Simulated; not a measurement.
**SiS2: start and end of a relaxation**

Recipe of this trial structure of SiS2: 4-connected net, bridging atoms on its edges (P6_3/mmc, No. 194). Its size is a rough estimate.

start.cif

```cif
data_structure
_symmetry_space_group_name_H-M 'P6_3/mmc'
_symmetry_Int_Tables_number 194
_cell_length_a 6.1195
_cell_length_b 6.1195
_cell_length_c 9.9932
_cell_angle_alpha 90.000
_cell_angle_beta 90.000
_cell_angle_gamma 120.000
_cell_volume 324.10
loop_
_atom_site_label
_atom_site_type_symbol
_atom_site_symmetry_multiplicity
_atom_site_Wyckoff_symbol
_atom_site_fract_x
_atom_site_fract_y
_atom_site_fract_z
_atom_site_occupancy
Si1 Si 4 f 0.33333 0.66667 0.93750 1
S1 S 6 g 0.00000 0.50000 0.00000 1
S2 S 2 d 0.33333 0.66667 0.75000 1
```

Theory: DFT PBE, scalar-relativistic, plane waves, PAW. Cutoff 420 eV, Gaussian smearing, Γ-centred meshes. Cell and atoms relax first on a coarse mesh and then on a finer one. In between, the cell is made exact in the group found at 0.06 Å. In metals the finer mesh still leaves noise of several meV/atom or more. The steps can't lower the symmetry of their start. No spin polarisation.

end.cif

```cif
data_structure
_symmetry_space_group_name_H-M 'P6_3/mmc'
_symmetry_Int_Tables_number 194
_cell_length_a 6.9194
_cell_length_b 6.9194
_cell_length_c 11.2885
_cell_angle_alpha 90.000
_cell_angle_beta 90.000
_cell_angle_gamma 120.000
_cell_volume 468.06
loop_
_atom_site_label
_atom_site_type_symbol
_atom_site_symmetry_multiplicity
_atom_site_Wyckoff_symbol
_atom_site_fract_x
_atom_site_fract_y
_atom_site_fract_z
_atom_site_occupancy
Si1 Si 4 f 0.33333 0.66667 0.93760 1
S1 S 6 g 0.00000 0.50000 0.00000 1
S2 S 2 d 0.33333 0.66667 0.75000 1
```

The symmetry stays P6_3/mmc (No. 194). The volume per atom grows by 44.4 %, from 27.0 to 39.0 Å³. The shortest distance goes from 1.87 Å (Si–S) to 2.12 Å (Si–S). The energy falls by about 0.89 eV/atom (the start's value is from the coarse mesh).

```yaml
Volume_per_atom: 39.01 Å³
Density: 1.31 g/cm³
Energy_over_the_elements: +0.05 eV/atom
Gap_on_the_6×6×4_mesh_of_the_12-atom_cell: 0 eV (a metal)
```

The zero of energy is the elements' standard structures at the same level; no fitted shifts are applied. A positive value: parting into the elements would lower its energy.

The last run used Gaussian smearing of 0.10 eV. The reference form of S is held partly by dispersion forces, which this level lacks. A structure relaxed within its symmetry needn't be a true minimum. In all, the 3 runs took 3.2 min on 1 thread of Arm Neoverse V1, with other jobs on the host.
